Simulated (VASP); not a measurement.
Crystal: MgBr2.

```
CELL_PARAMETERS angstrom
1.80488 1.04205 6.63310
-1.80488 1.04205 6.63310
0.00000 -2.08409 6.63310
ATOMIC_POSITIONS crystal
Mg 0.00000 0.00000 0.00000
Br 0.41756 0.41756 0.41756
Br 0.24911 0.24911 0.24911
```

The cell was built by a generator and needn't be a form met in nature.

The cell isn't the ideal one: biaxial_xy strain -3.0%.

Base run:

* Program: VASP 6.6.1
* Functional: r2SCAN
* Potentials or basis: VASP PAW PBE potentials, release 64 (Mg, Br)
* Cutoff: 520 eV
* k mesh: 8 × 8 × 8
* Occupations: gaussian, width 0.01 eV
* Spin: no spin polarisation

Its results: band gap on the k mesh 4.34 eV, indirect (least direct gap 4.43 eV); pressure 2.9 GPa; largest force 0.061 eV/Å.

Problem. The run is repeated on the same cell with these changes: functional from r2SCAN to PBE; occupations from gaussian, width 0.01 eV to fermi-dirac, width 0.02 eV. What comes out?

Solution. Band gap on the k mesh 3.58 eV, indirect (least direct gap 3.67 eV); pressure 4.0 GPa; largest force 0.039 eV/Å.

Caveats: the PAW data sets were made with another functional, which shifts forces and pressure a little (some runs).

A k mesh can miss the band edges.

Not every run made on this cell is shown here.

Wall time of the runs with 3 atoms in the input: PBE single point, 4.9 min; r2SCAN single point, 21 min. They ran on one MPI rank of AMD EPYC 7R13 (Zen 3). Launch command: `mpirun -np 1 vasp_std > vasp.out`. The times give a sense of scale, and aren't a controlled comparison. The hosts were shared with other jobs.
